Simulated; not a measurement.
## CuO: the effect of functional

The system is CuO.

```
Cu O
1.0
     3.17550    0.00000    0.00000
     0.00000    3.17550    0.00000
     0.00000    0.00000    4.64953
Cu O
2 2
Direct
  0.00000 0.00000 0.00000
  0.50000 0.50000 0.00000
  0.50000 0.00000 0.26700
  0.00000 0.50000 0.73300
```

The cell was built by a generator and needn't be a form met in nature.

Alike in all runs:

* Program: an electronic-structure code
* Potentials or basis: built-in PAW
* k mesh: 5 × 5 × 4
* Occupations: fermi-dirac, width 0.05 eV
* Spin: no spin polarisation

```tsv
functional	cutoff	pressure (GPa)	largest force (eV/Å)
LDA	420 eV (not typed: the program's choice for these potentials)	3.9	1.69
PBE	420 eV (not typed: the program's choice for these potentials)	16.8	0.89
PBEsol	420 eV (not typed: the program's choice for these potentials)	9.9	1.31
RPBE	420 eV (not typed: the program's choice for these potentials)	21.5	0.67
revPBE	420 eV (not typed: the program's choice for these potentials)	20.3	0.74
BLYP	420 eV (not typed: the program's choice for these potentials)	22.4	0.60
r2SCAN	500 eV (not typed: the program's choice for these potentials)	10.3	1.46
HSE06	420 eV (not typed: the program's choice for these potentials)	11.0	1.81
PBE0	420 eV (not typed: the program's choice for these potentials)	?	?
r2SCAN0	500 eV (not typed: the program's choice for these potentials)	7.0	2.17
```

Question: What does the run with functional PBE0 give?

Answer: Pressure 10.8 GPa; largest force 1.87 eV/Å.

Caveats: all runs use coarse meshes; the run has no spin polarisation; the PAW data sets come from PBE, with cores solved anew for the run's functional, which leaves a small shift of forces and pressure (some runs); forces of over 1 eV/Å show positions far from the minimum, so gaps and moduli don't describe the material at rest (some runs); the thresholds are loose for stress (some runs).

Run times: 10 timed runs behind this (inputs of 4 atoms) took 2.6 s to 3.1 min of wall time each (median 3.9 s), on 2 threads of Arm Neoverse V2. Among them: PBE band structure, 2.6 s; BLYP band structure, 2.7 s; LDA band structure, 3.9 s; revPBE band structure, 3.9 s; PBE0 single point, 30 s; HSE06 band structure, 3.1 min. Launch command: `dft run input.yaml --threads 2 --pin off --max-ram 5632MiB --backend cpu --events-out ev --progress --plain --runs-dir out`. This isn't a like-for-like benchmark. The hosts were shared with other jobs. The program was a development build.
